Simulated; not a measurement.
Theory: DFT PBE, scalar-relativistic, plane waves, PAW. Settings: cutoff 420 eV, Γ-centred meshes spaced at most about 0.3 Å⁻¹, and about 0.25 Å⁻¹ or finer for metals (2π included), Gaussian smearing. No spin polarisation in the final relaxations.

These are static total energies at zero pressure.

Two forms of AlIn₂Sb₃ were relaxed alike.

A.

```
Al In Sb
1.0
    -2.29413    2.29413    9.75930
     2.29413   -2.29413    9.75930
     2.29413    2.29413   -9.75930
Al In Sb
1 2 3
Direct
  0.50000 0.50000 0.00000
  0.83677 0.83677 0.00000
  0.16323 0.16323 0.00000
  0.57575 0.07575 0.50000
  0.25000 0.75000 0.50000
  0.92425 0.42425 0.50000
```

B.

```
Al In Sb
1.0
     3.05244    0.00000    0.00000
     0.00000    6.07696    0.00000
     0.00000    0.00000    9.15030
Al In Sb
1 2 3
Direct
  0.00000 0.00000 0.00000
  0.00000 0.00000 0.67845
  0.00000 0.00000 0.32155
  0.00000 0.50000 0.00000
  0.00000 0.50000 0.33391
  0.00000 0.50000 0.66609
```

Question: Which would you expect to be lower, and how large is the difference?

Answer: A is lower, by 255 meV/atom. A has Al and In ordered on zinc blende sites, space group I-4m2 (No. 119), 34.2 Å³/atom and no gap on its mesh; B has space group Pmmm (No. 47), 28.3 Å³/atom and no gap. Counting Sb atoms around Al and In (those within 1.25 times the shortest such distance or 1.15 times the sum of covalent radii, 1.27 where that leaves under three), A has Al 4, In 4 and B has Al 2, In 2. B holds Sb–Sb nets (shortest 3.04 Å); in A the shortest Sb–Sb distance is 4.39 Å. The lower one is the more open, so pressure narrows the difference. In A, around Al lie 4 Sb at 2.73 Å; In is surrounded by 4 Sb at 2.85–2.86 Å; Sb on a site of symmetry 2mm has 2 Al at 2.73 Å and 2 In at 2.86 Å; 1 more site not described. In B, Al has 2 In at 2.94 Å, 2 Sb at 3.04 Å and 2 Al at 3.05 Å; around In lie 1 Al at 2.94 Å, 2 Sb at 3.04 Å, 2 In at 3.05 Å and 1 In at 3.27 Å; around Sb on a site of symmetry mmm lie 2 Al at 3.04 Å and 4 Sb at 3.05–3.06 Å; 1 more site not described. Both come from invented guesses.

Spin–orbit coupling, which can matter for Sb, is left out. The zero gap of I-4m2 may come from the functional, which often closes small gaps. Cells relaxed within their symmetry can be saddle points.

The preference for A, by 255 meV/atom, follows from its bonding. With an average of four valence electrons per atom, a tetrahedral network of Al–Sb and In–Sb bonds can fill its bonding states and leave the antibonding ones empty, while the electronegativity difference adds polar stabilisation. B gives up much of this: each cation keeps only two Sb neighbours, at a stretched 3.04 Å, and the remaining close contacts join cation to cation or Sb to Sb. Its denser packing does not make up for the lost heteropolar bonding. The energy difference thus probably reflects both the loss of tetrahedral coordination and the separation of cations and Sb into different layers.

The zero gap of A is at odds with the semiconducting character of AlSb and InSb, and is no sign of metallic bonding; PBE probably places the s-like conduction states too low relative to the Sb p valence states. The comparison leaves open whether ordered A is stable against separation into AlSb and InSb.

Timing: of two of the runs behind this (PBE cell relaxation; inputs of 6 atoms), the shorter took 6.5 min of wall time and the longer 12 min, on one thread of Intel Xeon at 2.5 GHz (Skylake/Cascade Lake). Launch command: `dft run input.yaml --threads 1 --pin off --max-ram 2560MiB --backend cpu --events-out ev --progress --plain --runs-dir out`. The hosts were shared, and the program was a development build.
